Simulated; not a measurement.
**BaO₂: how much do the potentials matter?**

BaO₂ in the CaC2 structure, in a typed cell, not relaxed.

```
CELL_PARAMETERS angstrom
-1.93500 1.93500 3.46500
1.93500 -1.93500 3.46500
1.93500 1.93500 -3.46500
ATOMIC_POSITIONS crystal
Ba 0.00000 0.00000 0.00000
O 0.39177 0.39177 0.00000
O 0.60823 0.60823 0.00000
```

Settings of the calculation: r2SCAN; k mesh 6×6×6; fixed occupations; no spin. Phonons (finite displacements) are harmonic and in cm⁻¹; i marks an unstable mode. Zone-centre lists hold the optical modes without the non-analytic term.

Caveats: coarse k mesh; atoms are off their rest positions; PseudoDojo norm-conserving files were made for PBE.

The reference is the run on all-electron PAW datasets (no frozen core) at 870 eV and 17.30 Å³ an atom: top Γ mode (cm⁻¹) 870; lowest Γ mode (cm⁻¹) 141.

Problem. The same calculation was made on PseudoDojo norm-conserving, norm-conserving. How far do the results move?

Solution. 
```
                potentials  cutoff (eV)  top Γ mode (cm⁻¹)  lowest Γ mode (cm⁻¹)
PseudoDojo norm-conserving         1143                877                   136
    norm-conserving         1290                873                   142
```

The largest move among the frequencies in the table is 7.2 cm⁻¹, in the top Γ mode on PseudoDojo norm-conserving. Over all modes computed it is 22 cm⁻¹, on PseudoDojo norm-conserving.
